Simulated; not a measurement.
The calculation used DFT PBE, scalar-relativistic, plane waves, PAW. Settings: cutoff 420 eV, Γ-centred meshes spaced at most about 0.3 Å⁻¹, and about 0.25 Å⁻¹ or finer for metals (2π included), Gaussian smearing. No spin polarisation.

Temperature and zero-point effects are left out.

Compare these two cells of ScGa2As3, each relaxed at this level.

A.

```cif
data_structure
_symmetry_space_group_name_H-M 'Imm2'
_symmetry_Int_Tables_number 44
_cell_length_a 4.1060
_cell_length_b 12.5588
_cell_length_c 5.9354
_cell_angle_alpha 90.000
_cell_angle_beta 90.000
_cell_angle_gamma 90.000
_cell_volume 306.06
loop_
_atom_site_label
_atom_site_type_symbol
_atom_site_symmetry_multiplicity
_atom_site_Wyckoff_symbol
_atom_site_fract_x
_atom_site_fract_y
_atom_site_fract_z
_atom_site_occupancy
Sc1 Sc 2 a 0.00000 0.00000 0.00077 1
Ga1 Ga 4 d 0.50000 0.16997 0.49711 1
As1 As 4 d 0.50000 0.32681 0.23950 1
As2 As 2 b 0.50000 0.00000 0.27602 1
```

B.

```cif
data_structure
_symmetry_space_group_name_H-M 'P-3m1'
_symmetry_Int_Tables_number 164
_cell_length_a 3.8432
_cell_length_b 3.8432
_cell_length_c 9.4264
_cell_angle_alpha 90.000
_cell_angle_beta 90.000
_cell_angle_gamma 120.000
_cell_volume 120.58
loop_
_atom_site_label
_atom_site_type_symbol
_atom_site_symmetry_multiplicity
_atom_site_Wyckoff_symbol
_atom_site_fract_x
_atom_site_fract_y
_atom_site_fract_z
_atom_site_occupancy
Sc1 Sc 1 a 0.00000 0.00000 0.00000 1
Ga1 Ga 2 d 0.66667 0.33333 0.66667 1
As1 As 2 d 0.33333 0.66667 0.82590 1
As2 As 1 b 0.00000 0.00000 0.50000 1
```

Problem. Which would you expect to be lower, and how large is the difference?

Solution. A is lower, by 96 meV/atom. A has Sc and Ga ordered on zinc blende sites, space group Imm2 (No. 44), 25.5 Å³/atom and a gap of 1.13 eV on its mesh; B has Sc and Ga ordered on rock salt sites, space group P-3m1 (No. 164), 20.1 Å³/atom and no gap. Counting As atoms around Ga and Sc (those within 1.25 times the shortest such distance or 1.15 times the sum of covalent radii), A has Sc 4, Ga 4 and B has Sc 6, Ga 6. The lower one is the more open, so pressure narrows the difference. Both come from invented guesses. The lowest form computed isn't among them: it has Sc and Ga ordered on wurtzite sites, space group Cmc2_1 (No. 36), 25.4 Å³/atom and lies 9 meV/atom below the best shown.

Kohn–Sham gaps at this level usually fall short of measured ones. Cells relaxed within their symmetry can be saddle points. Some candidate types were left out of the draw beforehand, so a known form may be missing.
